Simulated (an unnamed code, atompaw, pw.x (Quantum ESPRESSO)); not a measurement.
**copper: does the PAW (atompaw) potential hold in the solid?**

Cu, PAW, made with atompaw 4.2.0.5 (PBEsol, scalar-relativistic). Core [Ar], reference 3d10 4s1 4p0. Waves: 4s (bound): rc 2.65 bohr; 4s channel at 0.2 Ry: rc 2.65 bohr; 4p (bound, empty): rc 2.65 bohr; 4p channel at 0.25 Ry: rc 2.65 bohr; 3d (bound): rc 1.35 bohr; 3d channel at 0.1 Ry: rc 1.35 bohr. Local part: bessel scheme, radius 2.25 bohr. Core correction: smooth core density matched at 1.45 bohr. Augmentation charge: besselshape compensation charge, radius 2.14 bohr; PAW radius 2.65 bohr; waves and projectors: custom rrkj vanderbiltortho.

Atomic tests: cutoffs needed: 60 Ry and 110 Ry (the cutoffs (Ry, on a coarse ladder) from which the occupation-weighted sum of valence levels, in a spherical-Bessel basis at the reference potential, stays within 10 and 1 mRy of its value at 400 Ry); ghost test: no extra level below or beside the all-electron valence levels (s, p, d, f tested) (spherical-Bessel basis up to 400 Ry, 20 bohr box); lowest eigenvalue of the overlap operator: 0.43 (s channel).

Crystal test: fcc Cu in pw.x 7.5, no spin, 16³ k-points, Fermi–Dirac smearing 0.01 Ry, cutoffs 135/900 Ry. The reference is all-electron LAPW (unnamed code) with the same functional, mesh and smearing; V0 and B0 come from Birch–Murnaghan fits to the pressures at five volumes. Errors are pseudo minus all-electron; Δ is the rms difference of the E(V) curves that follow from these fits, minima aligned, over ±6 % about the mean V0. Mesh and smearing are coarse, so the numbers serve the comparison and aren't converged zero-temperature values; the lattice is a test structure that the element need not adopt.

```json
{"V (Å³/atom)": "10.789", "P all-electron (GPa)": "9.10", "P pseudo (GPa)": "10.90"}
{"V (Å³/atom)": "11.073", "P all-electron (GPa)": "3.92", "P pseudo (GPa)": "5.50"}
{"V (Å³/atom)": "11.357", "P all-electron (GPa)": "-0.53", "P pseudo (GPa)": "0.86"}
{"V (Å³/atom)": "11.641", "P all-electron (GPa)": "-4.36", "P pseudo (GPa)": "-3.12"}
{"V (Å³/atom)": "11.925", "P all-electron (GPa)": "-7.66", "P pseudo (GPa)": "-6.54"}
```

All-electron: a0 = 3.564 Å (V0 = 11.32 Å³/atom), B0 = 167.7 GPa.

Pseudopotential: mean pressure error (GPa): +1.43; a0 (Å): 3.574; a0 error (%): +0.28; B0 error (%): -0.2; Δ (meV/atom): 3.5. The largest radius (2.65 bohr) exceeds half the bond length (2.38 bohr), so the spheres overlap, which is one possible source of error among others.

Q: At the middle volume, how do free energy and pressure move when the wave cutoff is lowered (ecutrho held at 900 Ry)?

A:

| cutoff (Ry) | shift of F (meV/atom) | shift of P (GPa) |
| --- | --- | --- |
| 61 | +119.8 | -2.34 |
| 81 | +62.5 | -3.52 |
| 108 | +5.7 | +0.41 |

The run at the middle volume (145 k-points, 8 iterations) took about 28 s on one core of a shared host (Intel(R) Xeon(R) 6975P-C, 192 threads, 1512 GiB, load 61).
